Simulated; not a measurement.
TlBr in the rocksalt structure, relaxed with r2SCAN in a PAW code. It is cubic, Fm-3m (No. 225); conventional cell a = 6.681 Å, 37.28 Å³ an atom. Tl is surrounded by 6 Br at 3.34 Å; Br is surrounded by 6 Tl at 3.34 Å.

The axes x, y and z are those of this cell:
```
CELL_PARAMETERS angstrom
0.00000 3.34072 3.34072
3.34072 0.00000 3.34072
3.34072 3.34072 0.00000
ATOMIC_POSITIONS crystal
Tl 0.00000 0.00000 0.00000
Br 0.50000 0.50000 0.50000
```

Unstrained: The PBE gap is direct at L: 2.168 eV. The r2SCAN gap is direct at L: 2.504 eV. HSE06 gives a direct gap of 2.863 eV at L. Meshes: PBE 6×6×6, r2SCAN 6×6×6, HSE06 4×4×4. Strains are changes of length per length. After each strain the atoms were relaxed again with r2SCAN within the symmetry that the strain leaves, so tilts or polar shifts that break it weren't tested; points keep the names that they have in the unstrained zone. All values are calculated for a non-magnetic cell, which may be hypothetical.

Problem. Estimate what epitaxial -2.86 % in the plane normal to [111], free normal strain +4.27 % does to the gap.

Solution. PBE: the gap goes from 2.168 to 1.913 eV (-0.255 eV); it turns from direct (L) to indirect (L → L [(0, 0, 1/2)]). r2SCAN: the gap goes from 2.504 to 2.233 eV (-0.271 eV); it turns from direct (L) to indirect (L → L [(0, 0, 1/2)]). HSE06: the gap goes from 2.863 to 2.580 eV (-0.283 eV); it turns from direct (L) to indirect (L → L [(0, 0, 1/2)]). The r2SCAN energy rises by 2.7 meV an atom.

Problem. Apply epitaxial +1.25 % in the xy plane, free normal strain -0.34 %. How far does the gap move, against the unstrained cell?

Solution. PBE: the gap goes from 2.168 to 2.237 eV (+0.069 eV). r2SCAN: the gap goes from 2.504 to 2.576 eV (+0.072 eV). HSE06: the gap goes from 2.863 to 2.944 eV (+0.081 eV). The r2SCAN energy rises by 1.6 meV an atom.

Problem. Apply isotropic -3.59 % on every length. How far does the gap move, against the unstrained cell?

Solution. PBE: the gap goes from 2.168 to 1.736 eV (-0.432 eV). r2SCAN: the gap goes from 2.504 to 2.056 eV (-0.448 eV). HSE06: the gap goes from 2.863 to 2.364 eV (-0.499 eV). The r2SCAN energy rises by 31.1 meV an atom.

Spin-orbit coupling is left out; in compounds of Pb, Bi, Tl or Hg it can lower a gap by up to about 1 eV, split its edges or invert the bands.

The meshes of the hybrids are coarse, so their gaps aren't converged to the digits shown.

Cost: 15 timed runs behind this (inputs of 2 atoms) needed 0.84 to 29 s of wall time each (median 3.6 s), on 2 to 4 threads of Arm Neoverse N1 or Arm Neoverse V1. Among them: PBE single point (3 runs), 0.84 to 1.4 s each on 4 threads; PBE band structure, 1.5 s on 2 threads; r2SCAN single point (4 runs), 2.2 to 3.6 s each on 2 to 4 threads; r2SCAN relaxation, 6.9 s on 2 threads; PBE relaxation, 7.7 s on 2 threads; HSE06 single point (4 runs), 20 to 29 s each on 2 to 4 threads. Launch command of the longest: `dft run input.yaml --threads 4 --pin off --max-ram 3686MiB --backend cpu --events-out ev --progress --plain --runs-dir out`. This isn't a like-for-like benchmark. The hosts were shared, so the times are rough. The program was a development build.
